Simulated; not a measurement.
AgI built on the wurtzite prototype, relaxed with r2SCAN. The symmetry is P6_3mc (No. 186, hexagonal); a = 4.651 Å, c = 7.599 Å in the conventional setting, 35.59 Å³ an atom. Ag is surrounded by 4 I at 2.85 Å; I is surrounded by 4 Ag at 2.85 Å.

The axes x, y and z are those of this cell:
```
Ag I
1.0
     4.65087    0.00000    0.00000
    -2.32544    4.02777    0.00000
     0.00000    0.00000    7.59930
Ag I
2 2
Direct
  0.33333 0.66667 0.00000
  0.66667 0.33333 0.50000
  0.33333 0.66667 0.37500
  0.66667 0.33333 0.87500
```

Unstrained: With PBE the gap is 1.367 eV and direct, at Γ. With r2SCAN the gap is 1.861 eV and direct, at Γ. HSE06 gives a direct gap of 2.531 eV at Γ. Meshes: PBE 6×6×4, r2SCAN 6×6×4, HSE06 6×6×2. Strains are changes of length per length. After each strain the atoms were relaxed again with r2SCAN in this cell and within any symmetry left, so distortions that break it or need a larger cell weren't tested; points keep the names that they have in the unstrained zone. No spin polarisation and no zero-point or thermal motion.

Question: Apply uniaxial -3.0 % along x, other directions held. How far does the gap move, against the unstrained cell?

Answer: PBE: the gap goes from 1.367 to 1.335 eV (-0.033 eV); with r2SCAN the top three valence levels at Γ, grouped 2+1 from the top over 62 meV, become 1+1+1 over 91 meV. r2SCAN: the gap goes from 1.861 to 1.828 eV (-0.033 eV). HSE06: the gap goes from 2.531 to 2.489 eV (-0.042 eV). The r2SCAN energy rises by 3.6 meV an atom.

Question: Apply isotropic +1.0 % on every length. How far does the gap move, against the unstrained cell?

Answer: PBE: the gap goes from 1.367 to 1.367 eV (0.000 eV); with r2SCAN the top three valence levels at Γ, grouped 2+1 from the top over 62 meV, become 2+1 over 57 meV. r2SCAN: the gap goes from 1.861 to 1.861 eV (0.000 eV). HSE06: the gap goes from 2.531 to 2.536 eV (+0.004 eV). The r2SCAN energy rises by 2.8 meV an atom.

Question: Estimate what uniaxial +1.5 % along z, other directions held does to the gap.

Answer: PBE: the gap goes from 1.367 to 1.357 eV (-0.010 eV). r2SCAN: the gap goes from 1.861 to 1.850 eV (-0.012 eV). HSE06: the gap goes from 2.531 to 2.521 eV (-0.010 eV). The r2SCAN energy rises by 1.0 meV an atom.

No spin-orbit coupling is included; it can move band edges with weight on the heavy atoms by tenths of an eV.

The meshes of the hybrids are coarse, so their gaps aren't converged to the digits shown.

The splittings at Γ are without spin-orbit coupling, which is tenths of an eV in such compounds, regroups them and changes the shifts of the gap.

Wall-clock times with 4 atoms in the input: PBE single point (4 runs), 4.9 to 7.5 s each; r2SCAN single point (4 runs), 7.7 to 14 s each; HSE06 single point (4 runs), 96 s to 2.1 min each. They ran on 4 threads of Arm Neoverse V1. Launch command: `dft run input.yaml --threads 4 --pin off --max-ram 4608MiB --backend cpu --events-out ev --progress --plain --runs-dir out`. The times give a sense of scale, and aren't a controlled comparison. The hosts were shared with other jobs. The program was a development build.
